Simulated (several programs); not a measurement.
Many methods on one cell: KH (CsCl type)

KH in the CsCl structure, relaxed with r2SCAN in the unnamed code, was computed with several methods. It is cubic, Pm-3m (No. 221); a = 3.364 Å in the conventional setting, 19.04 Å³ an atom. K has 8 H at 2.91 Å; H has 8 K at 2.91 Å. (Calculated; spin-unpolarised; the phase may be known or hypothetical.)

```
CELL_PARAMETERS angstrom
3.36441 0.00000 0.00000
0.00000 3.36441 0.00000
0.00000 0.00000 3.36441
ATOMIC_POSITIONS crystal
K 0.00000 0.00000 0.00000
H 0.50000 0.50000 0.50000
```

Gaps and times are for a single point on this cell; volume and bulk modulus come from each method's own relaxation or energy curve at fixed shape. Times are rough, from shared hosts (Arm Neoverse V1; Arm Neoverse V2; Intel Xeon Processor @ 2.50GHz), and each method has its own mesh and cell size. A dagger marks a closed or tiny gap in a crystal that DFT finds insulating: a failure of the method or a wrong SCF state. PM6 (MOPAC), PM7 (MOPAC), GFN1-xTB (tblite), GFN2-xTB (tblite) treat a cluster of cells at its zone centre, which samples few k points: where these miss a band edge, the gap comes out too large for that reason alone. Gaps from k meshes are read at a limited set of points (mesh, symmetry points, PBE's band edges), so each method's own least gap may be somewhat smaller. xTB and the PM methods were fitted mostly to molecules, and can miss a solid's gap by electronvolts. Minimal bases can be far off for gaps. PBE/DZVP lies far from plane-wave PBE here, an effect of basis or sampling. Times of the plane-wave ladder aren't listed, since it ran on unlike processors and cards. GLLB-SC's gap includes the derivative discontinuity. G0W0 is at finite bands, cutoff and mesh. d marks a direct gap, i an indirect one (no mark: not told apart), a dash a value that wasn't computed or didn't pass its checks.

| method | kind | gap (eV) | own volume (Å³/atom) | bulk modulus (GPa) | atoms computed | processor time |
| --- | --- | --- | --- | --- | --- | --- |
| PBEsol | semilocal | – | 18.57 | – | 2 | – |
| light PBE (260 eV and a coarse mesh) | light plane-wave | 2.26 i | – | – | 2 | 0.38 s |
| PM6 (MOPAC) | semi-empirical | 7.31 | – | – | cluster | – |
| PM7 (MOPAC) | semi-empirical | 6.83 | 19.05 | 61 | cluster | – |
| PBE | semilocal | 2.25 i | 19.83 | 15 | 2 | – |
| GFN1-xTB (tblite) | tight binding | 7.47 | – | – | cluster | – |
| LDA | semilocal | 1.80 i | 17.01 | – | 2 | – |
| r2SCAN | semilocal | 2.81 i | 19.04 | 17 | 2 | – |
| GFN2-xTB (tblite) | tight binding | 7.07 | – | – | cluster | – |
| GLLB-SC (GPAW) | model potential | 5.60 | – | – | 2 | – |
| PBE/SZV (CP2K) | small basis | overlap 0.16† | – | – | 2 | – |
| PBE/DZVP (CP2K) | small basis | 0.82 i | 18.12 | 22 | 2 | – |
| G0W0@LDA (140 eV screening cutoff) | many-body | 4.22 | – | – | 2 | – |
| G0W0@PBE (260 eV screening cutoff) | many-body | 4.46 | – | – | 2 | – |
| G0W0@r2SCAN (180 eV screening cutoff) | many-body | 4.81 | – | – | 2 | – |
| G0W0@HSE06 (180 eV screening cutoff) | many-body | 5.02 | – | – | 2 | – |
| PBE/single zeta (GPAW) | small basis | 2.29 i | – | – | 2 | – |
| G0W0@PBE0 (180 eV screening cutoff) | many-body | 5.26 | – | – | 2 | – |
| HSE06 | hybrid | 3.19 i | 19.49 | – | 2 | – |
| PBE0 | hybrid | 3.89 i | – | – | 2 | – |
| DDH-PBE0 | hybrid | 4.38 i | – | – | 2 | – |
| r2SCAN0 | hybrid | 4.24 i | – | – | 2 | – |
| r2SCANh | hybrid | 3.38 i | – | – | 2 | – |

Against HSE06 (3.19 eV) and with closed or daggered gaps left aside, the nearest gap at the points sampled is that of r2SCANh (+0.19 eV) and the farthest that of GFN1-xTB (tblite) (+4.28 eV). HSE06 is only a yardstick of convenience, and nearness to it can be luck.

Volumes against r2SCAN's: PBEsol -2.5 %, PM7 (MOPAC) 0.0 %, PBE +4.1 %, LDA -10.6 %, PBE/DZVP (CP2K) -4.8 %, HSE06 +2.3 %.
